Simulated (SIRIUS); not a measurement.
Wanted: the native input for a SIRIUS 7.10.0 run.

```
Task                : single point
Functional          : PBE
Potentials or basis : SSSP 1.3.0 PBE efficiency
Cutoff              : 828 eV
Density cutoff      : 6645 eV
k mesh              : 9 × 9 × 9
Occupations         : fermi-dirac, width 0.05 eV
Spin                : no spin polarisation
Libxc names         : ["XC_GGA_X_PBE", "XC_GGA_C_PBE"]
Energy tol          : 1e-08 Ha
Density tol         : 1e-06
Mixer               : anderson
Mixing beta         : 0.7
Max scf             : 100
```

PtS:

```
Pt S
1.0
     0.00000    2.66755    2.66755
     2.66755    0.00000    2.66755
     2.66755    2.66755    0.00000
Pt S
1 1
Direct
  0.50000 0.50000 0.50000
  0.00000 0.00000 0.00000
```

The cell comes from a database or a generator and needn't be the stable form of this composition.

These files were run (other wordings do the same):

sirius.json

```json
{
  "control": {
    "processing_unit": "cpu",
    "verbosity": 2,
    "num_bands_to_print": 19,
    "print_forces": true,
    "print_stress": true
  },
  "parameters": {
    "electronic_structure_method": "pseudopotential",
    "xc_functionals": ["XC_GGA_X_PBE", "XC_GGA_C_PBE"],
    "gk_cutoff": 7.8,
    "pw_cutoff": 22.1,
    "ngridk": [9, 9, 9],
    "shiftk": [0, 0, 0],
    "smearing": "fermi_dirac",
    "smearing_width": 0.0018374661,
    "num_bands": 19,
    "num_mag_dims": 0,
    "num_dft_iter": 100,
    "energy_tol": 1e-08,
    "density_tol": 1e-06
  },
  "iterative_solver": {
    "type": "davidson",
    "min_tolerance": 1e-09,
    "tolerance_scale": [0.1, 0.25]
  },
  "mixer": {
    "type": "anderson",
    "beta": 0.7,
    "max_history": 8
  },
  "settings": {
    "tol_ne": 1e-10
  },
  "unit_cell": {
    "lattice_vectors": [
      [0.0, 5.040939263896, 5.040939263896],
      [5.040939263896, 0.0, 5.040939263896],
      [5.040939263896, 5.040939263896, 0.0]
    ],
    "atom_coordinate_units": "lattice",
    "atom_types": ["Pt", "S"],
    "atom_files": {
      "Pt": "Pt.json",
      "S": "S.json"
    },
    "atoms": {
      "Pt": [
        [0.5, 0.5, 0.5]
      ],
      "S": [
        [0.0, 0.0, 0.0]
      ]
    }
  }
}
```

Potentials or basis: SSSP 1.3.0 PBE efficiency.

Run with:

```sh
$ upf_to_json pt_pbe_v1.4.uspp.F.UPF
$ upf_to_json s_pbe_v1.4.uspp.F.UPF
$ OMP_NUM_THREADS=1 sirius.scf --input=sirius.json --output=out.json --task=0
```

It gave:

```
Pressure               : -16.5 GPa
Band gap on the k mesh : none (metal or under the smearing width)
```

Run time: 48 s on 1 thread of Arm Neoverse V1 (shared host), peak memory 0.49 GiB.
